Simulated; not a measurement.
Mixing energy, order and entropy in Zr$_{3}$Al$_{5}$

These are results of DFT PBE, scalar-relativistic, plane waves, PAW, not measurements.

Plane waves to 420 eV, a k mesh through Γ of 8×6×4 on the computed 16-atom cell and Gaussian smearing (0.10 eV); no spin polarisation.

Cells of 16 atoms on a hcp lattice, 10 Al, 6 Zr, each occupation relaxed without symmetry on a coarser mesh and computed once more. α is the first-shell Warren–Cowley parameter of unlike pairs (negative: unlike neighbours in excess, 0: random). ΔH counts from the elements in their standard crystals. 1 further cell, whose relaxation didn't end, left large forces or left the lattice, is left out.

| cell | α | ΔH (meV/atom) | V (Å³/atom) | rms shift from sites (Å) |
| --- | --- | --- | --- | --- |
| 1 | -0.24 | -410 | 18.55 | 0.19 |
| 2 | 0.29 | -158 | 19.25 | 0.14 |

Weigh the mixing energy against the ideal entropy.

Ideal mixing gives S = −k_B Σ x ln x = 0.662 k_B per atom (5.5 J/(mol K)), worth 57 meV/atom at 1000 K. The cell nearest to random, 1, has ΔH = -410 meV/atom (still ordered, with a root mean square α of 0.24). It is already below the pure elements, so the rivals are ordered compounds, not the elements: strong attraction usually means ordering on cooling. ΔH includes the cost of putting the elements on this lattice where they prefer another, and what the coarser relaxation leaves, which can only raise it; vibrational entropy is left out.

Does the alloy prefer like or unlike neighbours?

Across α from -0.24 to 0.29 the energy spans 252 meV/atom, a slope of 473 meV/atom per unit of α. Lower α is lower in energy: unlike neighbours are favoured, a tendency to order, which fits the negative ΔH. With 2 cells this is a hint: farther shells and local relaxation also differ between them.

The final mesh leaves forces up to 0.14 eV/Å and stresses up to 0.3 GPa.

Cost: 5 runs of about 14 core-minutes in all (earlier runs that led there not counted), on Arm Neoverse V2 (shared hosts).